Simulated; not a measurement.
Input

```yaml
crystal:
  lattice:
    - [3.2310205136, 0.0, 0.0]
    - [-1.6155102567, 2.7981458449, 0.0]
    - [0.0, 0.0, 10.5725595862]
  atoms:
    - { symbol: Cd, position: [0.0, 1.0, 0.0] }
    - { symbol: Cd, position: [0.0, 0.0, 0.5] }
    - { symbol: Cd, position: [0.3333333333, 0.6666666667, 0.25] }
    - { symbol: Cd, position: [0.6666666667, 0.3333333333, 0.75] }
hamiltonian:
  xc: revpbe
  pseudopotentials:
    kind: paw
    paw:
      Cd: "pseudopotentials/Cd.paw"
basis:
  ecutwfc: 420
  fft_grid_basis: typed
kpoints:
  mp_grid: { grid: [15, 15, 4], shift: [0, 0, 0] }
magnetization:
  spin_polarized: false
scf:
  occupations: { method: fermi_dirac, width: 0.1 }
```

Terminal output

```
Engine: dft, aarch64-unknown-linux-gnu
Pseudopotentials: kind: paw
Pseudopotential: Cd, paw, valence charge 20, recommended cutoff 420 eV (normal) 
Functional definition: revPBE
  parameter kappa = 1.245
  parameter beta = 0.06672455060314922
  exchange = pbe_x(kappa = kappa, mu = beta*pi^2/3)
  correlation = pbe_c(beta = beta)
Crystal: 4 atoms, lattice volume = 95.585 Å³
Basis set: ecut = 420 eV, 1907 PW (Γ)
Bands: 46, of which v1, the nominal top of the filled ones, is band 40 counted from 1 (39 counted from 0)
Symmetry: 24 space group operations
Space group: P63/mmc (ITA 194), of the structure as read, at distance tolerance 4.6e-5 Å
k-points: 81 of 900
Non-local potential: Cd, projectors of the file, l = 0: 3, l = 1: 2, l = 2: 2, l = 3: 1
PAW form: soft (Blöchl's): semilocal exchange-correlation on the pseudo side does not see the compensation charge
PAW frozen core: Cd, regenerated for the run's functional, and the local potential with it (the file was generated under x = pbe(κ = 0.804, μ = 0.2195149727645171), c = pbe(β = 0.06672455060314922))
PAW one-centre angular grid: Cd, 590 points (default); XC on 64 Gauss nodes
Initial density: superposition of atomic densities (neutral atoms: chi_scale 0, normalization atom), corrected by the library's trained network
Initial wavefunctions: pseudopotential atomic-orbital guess
Functional: x = revpbe(κ = 1.245, μ = 0.2195149727645171), c = pbe(β = 0.06672455060314922)
SCF iter   1: F=—  HF=-33041.237045 eV  |F-HF|=—  |Δ(HF+E_count)|=         —  Δρ=2.93e-3  dr2=6.91e-3  ethr=1.77e-3  ⟨swp⟩=6.1  Hψ=12424  notcnv=0  defer=11
SCF iter   2: F=—  HF=-33041.236104 eV  |F-HF|=—  |Δ(HF+E_count)|=   9.41e-4  Δρ=1.03e-3  dr2=1.05e-3  ethr=8.63e-6  ⟨swp⟩=2.1  Hψ=6076  notcnv=0  defer=13
SCF iter   3: F=—  HF=-33041.236067 eV  |F-HF|=—  |Δ(HF+E_count)|=   3.71e-5  Δρ=3.75e-4  dr2=1.78e-4  ethr=1.32e-6  ⟨swp⟩=2.0  Hψ=5636  notcnv=0  defer=13
SCF iter   4: F=—  HF=-33041.236104 eV  |F-HF|=—  |Δ(HF+E_count)|=   3.69e-5  Δρ=7.47e-5  dr2=1.62e-5  ethr=2.22e-7  ⟨swp⟩=2.0  Hψ=4172  notcnv=0  defer=13
SCF iter   5: F=—  HF=-33041.236127 eV  |F-HF|=—  |Δ(HF+E_count)|=   2.34e-5  Δρ=2.26e-5  dr2=5.93e-7  ethr=2.02e-8  ⟨swp⟩=2.0  Hψ=4083  notcnv=0  defer=13
SCF iter   6: F=-33041.236127 eV  HF=-33041.236127 eV  |F-HF|=5.21e-9  |Δ(HF+E_count)|=   7.19e-9  Δρ=6.96e-6  dr2=3.67e-8  ethr=1.25e-10  ⟨swp⟩=3.0  Hψ=8176  notcnv=0
SCF 1 converged in 6 iterations: F = -33041.236127 eV  dr2 = 3.67e-8
SCF converged after 6 iterations
Free energy (F): -33041.236127 eV
Harris-Foulkes:  -33041.236127 eV  (|F-HF|=5.21e-9)
Internal energy: -33041.184334 eV  (E = F + TS)
E sigma→0 (E₀):  -33041.210230 eV
Entropy (-TS):   -0.051793 eV (-12.948 meV/atom)
Fermi energy:    12.985417 eV
--- Per-component energies (eV) ---
  E_band       = -1698.164138
  E_kinetic    = 2017.129150
  E_local      = -12343.920627  (includes V_loc(G=0)·N_el)
  E_nonlocal   = 125.900231
  E_hartree    = 5771.866330
  E_xc         = -707.633769
  E_vxc        = -886.064145  (∫ρ·V_xc dr)
  E_paw        = -16352.943175  (= ΣΔE_a)
  E_vpaw       = -2154.941582  (= ΣTr[D̂ρ^β])
  E_aug_tail   = 0.000058  (compensation charges beyond the density's cutoff)
  E_ewald      = -11551.260609
  E_core_change = -0.321922  (= ΣΔE_core)
  E_smearing   = -0.051793  (= −TS)
  E_closure    = 0.000000  (closes the sum)
  Σ components = -33041.236127   (vs F -33041.236127, Δ=0.00e0)
```

The run behind this (4 atoms in its input) took 5.9 s of wall time on 2 threads (processor not recorded). The program was a development build.
